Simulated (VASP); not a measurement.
**AgI (strained rocksalt): one r²SCAN single-point calculation in two programs**

```yaml
crystal:
  lattice:
    - [0.00000, 2.96578, 3.06255]
    - [2.96578, 0.00000, 3.06255]
    - [2.96578, 2.96578, 0.00000]
  atoms:
    - { symbol: Ag, position: [0.00000, 0.00000, 0.00000] }
    - { symbol: I, position: [0.50000, 0.50000, 0.50000] }
```

Each program uses its own PAW datasets. VASP's cell holds 18 valence electrons and the unnamed code's 36. The unnamed code's stress includes a Pulay correction; VASP's doesn't.

Cutoffs: 520 eV in VASP, 500 eV in the unnamed code. k meshes: 8×8×8 and 8×8×8.

|  | VASP | unnamed code |
| --- | --- | --- |
| gap between bands v and c | 0.81 eV | 0.85 eV |
| least direct gap | 3.24 eV | 3.26 eV |
| pressure | 3.0 GPa | 3.1 GPa |

Band v is the last that the valence electrons fill when counted band by band, and c is the next. Levels in eV from the top of v, the unnamed code:

```
point    v−1      v     c   c+1
    Γ  -1.71  -1.60  1.66  8.43
    X  -3.01  -2.81  0.85  5.63
    K  -2.71  -1.47  2.53  6.45
    L  -0.23   0.00  3.61  5.52
    W  -2.91  -2.21  3.67  6.60
```

VASP:

```
point    v−1      v     c   c+1
    Γ  -1.74  -1.62  1.62  8.36
    X  -2.99  -2.83  0.81  5.60
    K  -2.70  -1.48  2.49  6.41
    L  -0.23   0.00  3.57  5.46
    W  -2.91  -2.21  3.63  6.54
```

The r2SCAN single point behind this (2 atoms in its input) took 2 min of wall time on one MPI rank of Intel Xeon Platinum 8488C. Command: `mpirun -np 1 vasp_std`. The host was shared with other jobs, which can slow a run.
